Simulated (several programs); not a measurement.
# CdHg3Te4 (ordering on zincblende) from semi-empirical methods to plane-wave DFT

CdHg3Te4, ordered on the zincblende lattice (I-42m) with 8 atoms a cell, relaxed with r2SCAN in the unnamed code, was computed with several methods. The symmetry is I-42m (No. 121, tetragonal); conventional cell a = 6.569 Å, c = 13.141 Å, 35.45 Å³ an atom. Around Cd lie 4 Te at 2.84 Å; around Te lie 1 Cd at 2.84 Å and 3 Hg at 2.85 Å; around Hg lie 4 Te at 2.85 Å. Values at 0 K without nuclear motion; spin polarisation is off, and the phase may be a hypothetical one.

```cif
data_structure
_symmetry_space_group_name_H-M 'I-42m'
_symmetry_Int_Tables_number 121
_cell_length_a 6.5694
_cell_length_b 6.5694
_cell_length_c 13.1415
_cell_angle_alpha 90.000
_cell_angle_beta 90.000
_cell_angle_gamma 90.000
_cell_volume 567.15
loop_
_atom_site_label
_atom_site_type_symbol
_atom_site_symmetry_multiplicity
_atom_site_Wyckoff_symbol
_atom_site_fract_x
_atom_site_fract_y
_atom_site_fract_z
_atom_site_occupancy
Cd1 Cd 2 a 0.00000 0.00000 0.00000 1
Te1 Te 8 i 0.24962 0.24962 0.12478 1
Hg1 Hg 4 d 0.00000 0.50000 0.25000 1
Hg2 Hg 2 b 0.50000 0.50000 0.00000 1
```

Gaps and times are for a single point on this cell; volume and bulk modulus come from each method's own relaxation or energy curve at fixed shape, which is too stiff where a cell has free coordinates or axes. Times are rough, from shared hosts (Intel Xeon 6975P-C; NVIDIA H100 80GB HBM3). A double dagger marks a value from a curve with shape and coordinates held. A star marks a curve whose lowest point is an end point. PM6 (MOPAC), PM7 (MOPAC), GFN1-xTB (tblite), GFN2-xTB (tblite) treat a cluster of cells at its zone centre, which samples few k points: where these miss a band edge, the gap comes out too large for that reason alone. Gaps from k meshes are read at a limited set of points (mesh, symmetry points, PBE's band edges), so each method's own least gap may be somewhat smaller. Force fields have no electrons; where one was fitted to this phase, its volume and modulus reflect the fit. xTB and the PM methods were fitted mostly to molecules, and can miss a solid's gap by electronvolts. Minimal bases can be far off for gaps. Times of the plane-wave rungs are withheld (a dash), since they come from other jobs, hosts and meshes; the meshes of hybrids and Hartree-Fock don't converge their gaps to the digits shown. d marks a direct gap, i an indirect one (no mark: not told apart), a dash a value that wasn't computed or didn't pass its checks.

| method | kind | gap (eV) | own volume (Å³/atom) | bulk modulus (GPa) | atoms computed | processor time |
| --- | --- | --- | --- | --- | --- | --- |
| CdTeZnSeHgS0.sw (LAMMPS) | force field | – | 33.77 | 42‡ | 8 | – |
| PM7 (MOPAC) | semi-empirical | 6.37 | 31.70*‡ | – | cluster | – |
| PM6 (MOPAC) | semi-empirical | 7.59 | – | – | cluster | – |
| GFN1-xTB (tblite) | tight binding | 0.18 | – | – | cluster | – |
| GFN2-xTB (tblite) | tight binding | 0.28 | – | – | cluster | – |
| light PBE (260 eV, its own mesh) | light plane-wave | 0 | – | – | 8 | 5 s |
| PBE/SZV (CP2K) | small basis | 0 | 38.82*‡ | – | 8 | – |
| PBE | semilocal | 0 | 36.63 | 34‡ | 8 | – |
| PBE+SOC | semilocal | 0 | – | – | 8 | – |
| PBE/DZVP (CP2K) | small basis | 0 | 37.25‡ | 34‡ | 8 | – |
| r2SCAN | semilocal | 0 | 35.45 | 40‡ | 8 | – |
| HSE06 | hybrid | 0.27 d | – | – | 8 | – |

Against HSE06 (0.27 eV) the nearest gap at the points sampled is that of GFN2-xTB (tblite) (0.00 eV) and the farthest that of PM6 (MOPAC) (+7.31 eV). HSE06 is only a yardstick of convenience, and nearness to it can be luck.

Volumes against r2SCAN's: CdTeZnSeHgS0.sw (LAMMPS) -4.7 %, PBE +3.3 %.

With PBE and r2SCAN the bands overlap or touch, or nearly. Semilocal functionals can close a real gap, so this doesn't show a metal; small gaps of other methods may in turn close between the points read or with spin-orbit coupling, and the solid may be a semimetal.

Only the rows marked +SOC include spin-orbit coupling.
